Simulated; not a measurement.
SiSn7 polymorphs, one row open

Level of theory: DFT PBE, scalar-relativistic, plane waves, PAW. All cells share a 420 eV cutoff and Γ-centred k meshes spaced about 0.3 Å⁻¹ or finer (0.25 for metals, 2π included). No spin polarisation.

All energies are static (0 K, no zero-point motion). Rows are sorted by volume; energies count from the lowest form computed. Coordination counts Sn atoms around Si (those within 1.25 times the shortest such distance or 1.15 times the sum of covalent radii, 1.27 where that leaves under three; a plus sign parts nearer from farther groups; the shortest distance is added where it exceeds 1.18 times the sum of covalent radii).

```csv
row,form,source,atoms,coordination,V (Å³/atom),gap on mesh (eV),ΔE (meV/atom)
1,Im-3m,invented,8,Si 8+6 from 3.2 Å,26.1,0,145
2,P-6m2,invented,8,Si 12 from 3.3 Å,26.4,0,128
3,P6/mmm,invented,8,Si 8 from 3.0 Å,26.9,0,96
4,Pm-3m,invented,8,Si 6 from 3.0 Å,27.9,0,?
5,P-43m,invented,8,Si 4,34.4,0,0
```

The cell of row 4:

```cif
data_structure
_symmetry_space_group_name_H-M 'Pm-3m'
_symmetry_Int_Tables_number 221
_cell_length_a 6.0676
_cell_length_b 6.0676
_cell_length_c 6.0676
_cell_angle_alpha 90.000
_cell_angle_beta 90.000
_cell_angle_gamma 90.000
_cell_volume 223.38
loop_
_atom_site_label
_atom_site_type_symbol
_atom_site_symmetry_multiplicity
_atom_site_Wyckoff_symbol
_atom_site_fract_x
_atom_site_fract_y
_atom_site_fract_z
_atom_site_occupancy
Si1 Si 1 a 0.00000 0.00000 0.00000 1
Sn1 Sn 3 c 0.00000 0.50000 0.50000 1
Sn2 Sn 3 d 0.50000 0.00000 0.00000 1
Sn3 Sn 1 b 0.50000 0.50000 0.50000 1
```

Task: How far above the lowest form does the open row lie?

Result: 145 meV/atom, which puts it level, within the accuracy, with row 1, the highest in the table. Counting Sn atoms around Si, row 4 has Si 6 from 3.0 Å and the lowest form (row 5) has Si 4.

An observed structure of this formula, if there is one, may be missing.

The k mesh leaves some 4 meV/atom of noise in the energy of each metallic cell. The zero gap of P-43m may come from the functional, which often closes small gaps. Cells relaxed within their symmetry can be saddle points. Some candidate types were left out of the draw beforehand, so a known form may be missing.

The tetrahedral form is lowest by a wide margin and also by far the most open, as expected for group 14 atoms whose four valence electrons fill directed sp³ bonds. Its zero gap does not contradict this bonding, since grey tin is itself a zero-gap semimetal. Among the metallic forms, energy falls with increasing volume from Im-3m through P-6m2 to P6/mmm, but Pm-3m breaks the sequence.

Its atoms sit on a simple cubic lattice, where right-angled contacts favour p bonding along three axes. That pattern suits the half-filled p shell of group 15; with one electron fewer per atom, the bonding p states are probably underfilled, while the s electrons contribute little. Pressure should not rescue this form at moderate compression, because P6/mmm is both denser and lower in energy. The ranking does not show that even the tetrahedral form would resist separation into the elements, a real concern given the poor mutual solubility of silicon and tin.

Wall times, where recorded: PBE cell relaxation (10 runs, 8 atoms), 12 s to 2.7 min each on one thread; PBE phonon run, 7.5 min on 3 threads. They ran on Intel Xeon Platinum 8259CL (Skylake/Cascade Lake). Launch command of the longest: `dft run input.yaml --threads 3 --pin off --max-ram 7680MiB --backend cpu --events-out ev --progress --plain --runs-dir out`. This isn't a like-for-like benchmark. The hosts were shared with other jobs. The program was a development build.
